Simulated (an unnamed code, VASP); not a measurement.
SiO2: VASP beside the unnamed code

The input INCAR:

```
SYSTEM = SiO2
ALGO = Normal
EDIFF = 1E-6
ENCUT = 520
GGA = PE
ISIF = 2
ISMEAR = 0
LASPH = .True.
LCHARG = .True.
LELF = .True.
LREAL = .False.
LVHAR = .True.
LWAVE = .False.
NBANDS = 44
NELM = 100
PREC = Accurate
SIGMA = 0.1
```

KPOINTS

```
k-points
0
Gamma
  4 4 2
  0 0 0
```

Contents of POSCAR:

```
SiO2
1.0
    4.3741750069     -2.5744914835      0.0000000000
    4.3741750069      2.5744914835      0.0000000000
   -2.8703729974      0.0000000000      8.3577706756
Si O
4 8
Direct
    0.8502264237      0.3997448833      0.1251472349
    0.3997448833      0.8502264237      0.6251472349
    0.4794864360      0.0196792746      0.0000323944
    0.0196792746      0.4794864360      0.5000323944
    0.5757297294      0.6982779274      0.0526103885
    0.2529341666      0.1310868967      0.5268489114
    0.7156040991      0.1583556389      0.1086468688
    0.1583556389      0.7156040991      0.6086468688
    0.1310868967      0.2529341666      0.0268489114
    0.6982779274      0.5757297294      0.5526103885
    0.9717036678      0.4969159220      0.3127377763
    0.4969159220      0.9717036678      0.8127377763
```

Input for the unnamed code:

```yaml
crystal:
  lattice:
    - [4.3741750069, -2.5744914835, 0.0]
    - [4.3741750069, 2.5744914835, 0.0]
    - [-2.8703729974, 0.0, 8.3577706756]
  atoms:
    - { symbol: Si, position: [0.8502264237, 0.3997448833, 0.1251472349] }
    - { symbol: Si, position: [0.3997448833, 0.8502264237, 0.6251472349] }
    - { symbol: Si, position: [0.479486436, 0.0196792746, 3.23944e-05] }
    - { symbol: Si, position: [0.0196792746, 0.479486436, 0.5000323944] }
    - { symbol: O, position: [0.5757297294, 0.6982779274, 0.0526103885] }
    - { symbol: O, position: [0.2529341666, 0.1310868967, 0.5268489114] }
    - { symbol: O, position: [0.7156040991, 0.1583556389, 0.1086468688] }
    - { symbol: O, position: [0.1583556389, 0.7156040991, 0.6086468688] }
    - { symbol: O, position: [0.1310868967, 0.2529341666, 0.0268489114] }
    - { symbol: O, position: [0.6982779274, 0.5757297294, 0.5526103885] }
    - { symbol: O, position: [0.9717036678, 0.496915922, 0.3127377763] }
    - { symbol: O, position: [0.496915922, 0.9717036678, 0.8127377763] }
basis:
  ecutwfc: 420
kpoints:
  mp_grid: { grid: [4, 4, 2] }
hamiltonian:
  xc: pbe
scf:
  occupations: { method: gaussian, width: 0.1 }
  lower_state_search: "off"
output:
  forces: true
  stress: true
  eigenvalues: true
```

Change from the starting cell: the structure that the rattled cell fell into.

Alike in both runs: task single point; functional PBE; k mesh 4 × 4 × 2; occupations gaussian, width 0.1 eV; no spin polarisation.

|  | VASP | unnamed code |
| --- | --- | --- |
| version | VASP 6.6.1 | unnamed code |
| potentials or method | VASP PAW PBE potentials, release 64 (Si, O) | scalar-relativistic, plane waves, PAW |
| plane-wave cutoff (eV) | 520 | 420 |
| valence electrons in the cell | 64 | 64 |

VASP gave:

```
gap on the k mesh at the Fermi level (eV)       : 5.56
least direct gap on the mesh (eV)               : 5.59
pressure (GPa)                                  : 0.1
largest component of the traceless stress (GPa) : 0.14
rms of the force components (eV/Å)              : 0.039
```

Task: What did the unnamed code give for the same quantities?

Result: gap on the k mesh at the Fermi level (eV): 5.56; least direct gap on the mesh (eV): 5.59; pressure (GPa): 0.0; largest component of the traceless stress (GPa): 0.13; rms of the force components (eV/Å): 0.038.

Atom by atom the forces differ by 0.003 eV/Å (rms over components).

A k mesh can miss the band edges.

How long it took:

|  | VASP | unnamed code |
| --- | --- | --- |
| wall time | not given | 5.5 s |
| run on | 1 core | 1 thread |
| processor | AMD EPYC 7R43 (Zen 3) | Intel Xeon Platinum 8488C (Sapphire Rapids) |
| launch command | `mpirun -np 1 vasp_std > vasp.out` | `dft run input.yaml --threads 1 --pin off --max-ram 2560MiB --backend cpu --events-out ev --progress --plain --runs-dir out` |

Each time is that of a single run on a shared host, so it is rough. A run may also have computed things that aren't shown. The unnamed code was a development build.
